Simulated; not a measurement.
Method: DFT PBE, scalar-relativistic, plane waves, PAW. All cells share a 420 eV cutoff and Γ-centred k meshes spaced at most about 0.3 Å⁻¹ (about 0.25 or finer for metals, 2π included). No spin polarisation in the final relaxations.

These are static total energies at zero pressure.

Two forms of GaBPN were relaxed alike.

1.

```xyz
8
Lattice="3.8294 0.0000 0.0000 0.0000 3.8294 0.0000 0.0000 0.0000 8.6940" Properties=species:S:1:pos:R:3 pbc="T T T"
Ga    1.9147    0.0000    0.4256
Ga    0.0000    1.9147    8.2684
B     0.0000    0.0000    4.3470
B     1.9147    1.9147    4.3470
P     1.9147    0.0000    5.1651
P     0.0000    1.9147    3.5289
N     0.0000    0.0000    0.0000
N     1.9147    1.9147    0.0000
```

2.

```xyz
4
Lattice="3.1112 0.0000 0.0000 0.0000 1.4540 5.2970 0.0000 -1.4540 5.2970" Properties=species:S:1:pos:R:3 pbc="T T T"
Ga    1.5556    0.0000    6.3597
B     0.0000    0.0000    2.0659
P     1.5556    0.0000    9.2645
N     0.0000    0.0000    3.4977
```

**Question.** Which is lower in energy, and by how much?

**Answer.** Cell 1 is lower, by 128 meV/atom. Cell 1 has space group P4/nmm (No. 129), 15.9 Å³/atom and no gap on its mesh; cell 2 has space group Amm2 (No. 38), 12.0 Å³/atom and no gap. Counting B, N or P atoms around Ga (for each partner element, those within 1.25 times its shortest distance or 1.15 times the sum of covalent radii, where it is the nearest in units of that sum or under 1.3), cell 1 has Ga 4 and cell 2 has Ga 7. Even the lower one lies +0.60 eV/atom against the reference forms of the elements (uncorrected), so neither is stable at this level. In cell 1, around Ga lie 4 N at 1.96 Å; B has 4 P at 2.08 Å and 4 B at 2.71 Å; P is surrounded by 4 B at 2.08 Å; around N lie 4 Ga at 1.96 Å. In cell 2, around Ga lie 4 B at 2.35 Å, 3 P at 2.80–2.90 Å and 2 Ga at 2.91 Å; B is surrounded by 1 N at 1.43 Å and 4 Ga at 2.35 Å; around P lie 4 N at 2.18 Å; around N lie 1 B at 1.43 Å and 4 P at 2.18 Å. Both come from invented guesses. A third cell relaxed alike, in P3m1, lies 0.91 eV/atom below the lower of the two.

Weakly bound directions are ill-defined at this level, which has no dispersion term (P4/nmm), and this can change margins and order among such cells. Cells relaxed within their symmetry can be saddle points.

Cost: 3 of the runs behind this (PBE cell relaxation; inputs of 4 to 8 atoms) took 11 to 19 min of wall time each, on one thread of Intel Xeon at 2.5 GHz (Skylake/Cascade Lake). Launch command: `dft run input.yaml --threads 1 --pin off --max-ram 2560MiB --backend cpu --events-out ev --progress --plain --runs-dir out`. The hosts were shared, so the times are rough. The program was a development build.
